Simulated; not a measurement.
All numbers below come from DFT PBE, scalar-relativistic, plane waves, PAW. Cutoff 420 eV, Γ-centred meshes of about 0.25 Å⁻¹ or finer for metals and 0.3 Å⁻¹ for insulators (2π included), Gaussian smearing. No spin polarisation.

These are static total energies at zero pressure.

Two forms of Be4TeSe3 were relaxed alike.

A.

```
Be Te Se
1.0
    -2.65146    2.65146    5.29823
     2.65146   -2.65146    5.29823
     2.65146    2.65146   -5.29823
Be Te Se
4 1 3
Direct
  0.86668 0.39312 0.00000
  0.39312 0.86668 0.00000
  0.13332 0.13332 0.52644
  0.60688 0.60688 0.47356
  0.00000 0.00000 0.00000
  0.25000 0.75000 0.50000
  0.75000 0.25000 0.50000
  0.50000 0.50000 0.00000
```

B.

```
Be Te Se
1.0
     3.75442    0.00000    0.00000
     0.00000    3.75442    0.00000
     0.00000    0.00000   10.58234
Be Te Se
4 1 3
Direct
  0.50000 0.00000 0.38018
  0.00000 0.50000 0.61982
  0.00000 0.50000 0.14081
  0.50000 0.00000 0.85920
  0.00000 0.00000 0.00000
  0.50000 0.50000 0.26014
  0.00000 0.00000 0.50000
  0.50000 0.50000 0.73986
```

Task: Which arrangement of the elements on these sites is preferred, and by what margin?

Result: A is lower, by 3 meV/atom. The two share one framework of sites and differ in which element sits where. A has Te and Se ordered on zinc blende sites, space group I-42m (No. 121), 18.6 Å³/atom and a gap of 2.34 eV on its mesh; B has Te and Se ordered on zinc blende sites, space group P-4m2 (No. 115), 18.6 Å³/atom and a gap of 2.16 eV. Counting Se or Te atoms around Be (for each partner element, those within 1.25 times its shortest distance or 1.15 times the sum of covalent radii, where it is the nearest in units of that sum or under 1.3), A and B both have Be 4. In A, Be is surrounded by 3 Se at 2.25–2.27 Å and 1 Te at 2.41 Å; Te has 4 Be at 2.41 Å; Se on a site of symmetry -4 is surrounded by 4 Be at 2.27 Å; 1 more site not described. In B, around Be on its first site lie 4 Se at 2.27 Å; Te has 4 Be at 2.40 Å; Se on a site of symmetry 2mm is surrounded by 4 Be at 2.26–2.27 Å; 2 more sites not described. Both come from trial cells of a structure search.

These runs have no spin–orbit coupling, which can matter for Te. Kohn–Sham gaps at this level usually fall short of measured ones. The missing spin–orbit coupling can work the other way here. With atoms moved at random, A and B came back.

Run times: of two of the runs behind this (PBE cell relaxation; inputs of 8 atoms), the shorter took 75 s of wall time and the longer 2.2 min, on one thread of Intel Xeon Platinum 8488C (Sapphire Rapids). Launch command: `dft run input.yaml --threads 1 --pin off --max-ram 2560MiB --backend cpu --events-out ev --progress --plain --runs-dir out`. The hosts were shared, so the times are rough. The program was a development build.
